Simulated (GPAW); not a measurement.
MoP in GPAW: convergence with bands over the usual count

Crystal: MoP.

```
CELL_PARAMETERS angstrom
0.00000 2.65266 2.65266
2.65266 0.00000 2.65266
2.65266 2.65266 0.00000
ATOMIC_POSITIONS crystal
Mo 0.50000 0.50000 0.50000
P 0.00000 0.00000 0.00000
```

The cell was built by a generator and needn't be a form met in nature.

```yaml
Program: GPAW 26.7.0
Task: convergence study
Functional: PBE
Potentials_or_basis: GPAW PAW data sets (gpaw-data 1.2.1)
Cutoff: 600 eV
Basis: pw
k_mesh: 9 × 9 × 9
Occupations: fermi-dirac, width 0.05 eV
Spin: no spin polarisation
```

These are the settings of the first run; the series varies bands over the usual count, with any setting tied to it.

Hardware: 1 thread of Arm Neoverse V2, with other jobs on the host.

```csv
bands over the usual count,"energy less the tightest run, at zero smearing (meV/atom)",SCF cycles,CPU time (s),peak memory (GiB)
0.72,0.00,10,14,0.16
0.8,0.00,10,17,0.16
0.9,0.00,10,18,0.16
1,0.00,10,20,0.16
1.3,0.00,10,25,0.17
1.7,0.00,10,32,0.17
2.5,0.00,10,46,0.18
```

Against the tightest run, the energy stays within 1 meV/atom from 0.72 on. The tightest run that finished is the yardstick and may itself not be fully converged.
